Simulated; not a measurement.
## CdGeAs2 (ordering on zincblende) by several functionals

All numbers come from a plane-wave code. These are computed values for a non-magnetic cell that may be hypothetical; none is a measurement.

Structure: CdGeAs2, ordered on the zincblende lattice (R3m) with 8 atoms a cell, at its r2SCAN minimum. Space group R3m (No. 160), trigonal; a = 4.234 Å, c = 40.721 Å in the conventional setting, 26.35 Å³ an atom. Cd has 4 As at 2.57–2.78 Å; Cd has 4 As at 2.60–2.61 Å; Ge has 4 As at 2.35–2.59 Å; Ge has 4 As at 2.47–2.58 Å; As has 4 Cd at 2.57–2.61 Å; As has 1 Ge at 2.35 Å and 3 Cd at 2.60 Å; As has 4 Ge at 2.47–2.59 Å; As has 3 Ge at 2.58 Å and 1 Cd at 2.78 Å.

```
Cd Ge As
1.0
     2.11716    1.22234   13.57379
    -2.11716    1.22234   13.57379
     0.00000   -2.44468   13.57379
Cd Ge As
2 2 4
Direct
  0.99771 0.99771 0.99771
  0.24759 0.24759 0.24759
  0.50129 0.50129 0.50129
  0.75310 0.75310 0.75310
  0.31160 0.31160 0.31160
  0.55898 0.55898 0.55898
  0.81387 0.81387 0.81387
  0.06586 0.06586 0.06586
```

Relaxed lattice by functional, symmetry kept:
```tsv
functional	k mesh	a (Å)	c (Å)	volume (Å³/atom)
PBE	6×6×6	4.285	41.226	27.31
r2SCAN	6×6×6	4.234	40.721	26.35
```

On this one geometry the levels give:

| level | k mesh | gap (eV) | kind | edges | least direct gap (eV) |
| --- | --- | --- | --- | --- | --- |
| PBE | 8×8×8 | none (overlap 0.39) | – | – | – |
| PBE+SOC | 8×8×8 | none (overlap 0.48) | – | – | – |
| r2SCAN | 8×8×8 | none (overlap 0.33) | – | – | – |

All runs use a smearing of 0.02 eV.
Wave cutoffs: 420 eV, 500 eV (r2SCAN).

With r2SCAN the bands overlap by 0.33 eV (counted from 1, band 64 peaks at k = (1/8, 1/8, -1/8) and band 65 bottoms out at F): no gap. PBE+SOC gives no gap: the lowest nominally empty band dips 0.48 eV below the top of the last filled one (its bottom at F, the top at T), so the cell is a metal or semimetal at this level.

No level opens a gap, but no hybrid is among them, and semilocal functionals can close a real gap.

Only the levels marked +SOC include spin-orbit coupling.

Coordinates of k points refer to the reciprocal vectors of the primitive cell of the runs.

Timing: 5 timed runs behind this (inputs of 8 atoms) needed 57 s to 3.3 min of wall time each (median 89 s), on 2 threads of AMD EPYC 7R13 (Zen 3), plus one NVIDIA H100 GPU for one of the runs. Among them: PBE band structure, 58 s on 2 threads; r2SCAN single point, 89 s on 2 threads; PBE relaxation, 96 s on 2 threads; r2SCAN relaxation, 3.3 min on 2 threads. Launch command of the longest: `dft run input.yaml --threads 2 --pin off --max-ram 20275MiB --backend cpu --events-out ev --progress --plain --runs-dir out`. This isn't a like-for-like benchmark. The hosts were shared, so the times are rough. The program was a development build.
